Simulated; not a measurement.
# CmSi in the FeB-type structure

Level of theory: DFT, PBE, scalar-relativistic, collinear spin; plane waves to 420 eV with PAW datasets, 4×8×6 k-mesh, Gaussian smearing of 0.05 eV; PAW files: the program's generated set soft_2.

```cif
data_structure
_symmetry_space_group_name_H-M 'P 1'
_symmetry_Int_Tables_number 1
_cell_length_a 8.0282
_cell_length_b 3.9221
_cell_length_c 5.7841
_cell_angle_alpha 90.000
_cell_angle_beta 90.000
_cell_angle_gamma 90.000
_cell_volume 182.12
loop_
_atom_site_label
_atom_site_type_symbol
_atom_site_fract_x
_atom_site_fract_y
_atom_site_fract_z
_atom_site_occupancy
Cm1 Cm 0.82019 0.25000 0.11545 1
Cm2 Cm 0.32019 0.25000 0.38455 1
Cm3 Cm 0.17981 0.75000 0.88455 1
Cm4 Cm 0.67981 0.75000 0.61545 1
Si1 Si 0.96537 0.25000 0.62346 1
Si2 Si 0.46537 0.25000 0.87654 1
Si3 Si 0.03463 0.75000 0.37654 1
Si4 Si 0.53463 0.75000 0.12346 1
```

The compound is reported in the structure type of the start.

The geometry is fixed. Moments are started on Cm in several ways. Signs follow the order of those atoms.

The starts:
- ferromagnetic
- no spin polarisation
- antiferromagnetic in the cell, signs ++--
- antiferromagnetic in the cell, signs +-+-
- antiferromagnetic in the cell, signs +--+

Q: Which start ends lowest?

A: Lowest, alike within 0.5 meV/atom: ferromagnetic; antiferromagnetic in the cell, signs +--+.

```csv
start,largest typed moment (μB),ΔE (meV/atom),gap on the mesh (eV),P (GPa),final spin moments (μB)
ferromagnetic,7.50*,0.0,metal,-0.9,Cm 6.80
no spin polarisation,0.00,2350.8,metal,-10.2,none
"antiferromagnetic in the cell, signs ++--",7.00,14.2,metal,-1.0,"Cm 6.72, -6.72"
"antiferromagnetic in the cell, signs +-+-",7.00,12.9,metal,-1.0,"Cm 6.73, -6.73"
"antiferromagnetic in the cell, signs +--+",7.00,0.4,metal,-0.9,"Cm 6.74, -6.74"
```

A star marks runs that didn't start from the typed moments alone: they went on from the state of an earlier run.

The program noted a lower state or an instability beside: antiferromagnetic in the cell, signs ++--; antiferromagnetic in the cell, signs +-+-. The lower rows of the table may be what it saw.

The atoms aren't at rest in: no spin polarisation (forces up to 0.18 eV/Å); antiferromagnetic in the cell, signs ++-- (forces up to 0.13 eV/Å); antiferromagnetic in the cell, signs +-+- (forces up to 0.23 eV/Å); antiferromagnetic in the cell, signs +--+ (forces up to 0.08 eV/Å), so relaxing would lower these rows.

The row without spin polarisation prices the pairing of the open shell's electrons, not a magnetic ordering energy.

Only orders that fit these small cells were tried, so the real crystal's order may be another.

Without a U the 5f levels of Cm lie too near the Fermi level, so their share of the states there, and what hangs on it, is overstated. Scalar-relativistic only: spin–orbit splittings of the heavy atoms' levels are missing. Site moments are of spin, integrated over atomic spheres.

A lower state of the open shells can't be excluded.

Time and hardware: 7 of the runs behind this (inputs of 8 atoms) took 17 s to 2.7 min of wall time each (median 70 s), on 4 threads of Arm Neoverse V2. Of these: PBE single point (5 runs), 17 to 71 s each; PBE fixed-volume relaxation, 2 min. Launch command: `dft run input.yaml --threads 4 --pin off --max-ram 8192MiB --backend cpu --events-out ev --progress --plain --runs-dir out`. This isn't a like-for-like benchmark. The hosts were shared with other jobs. The program was a development build.
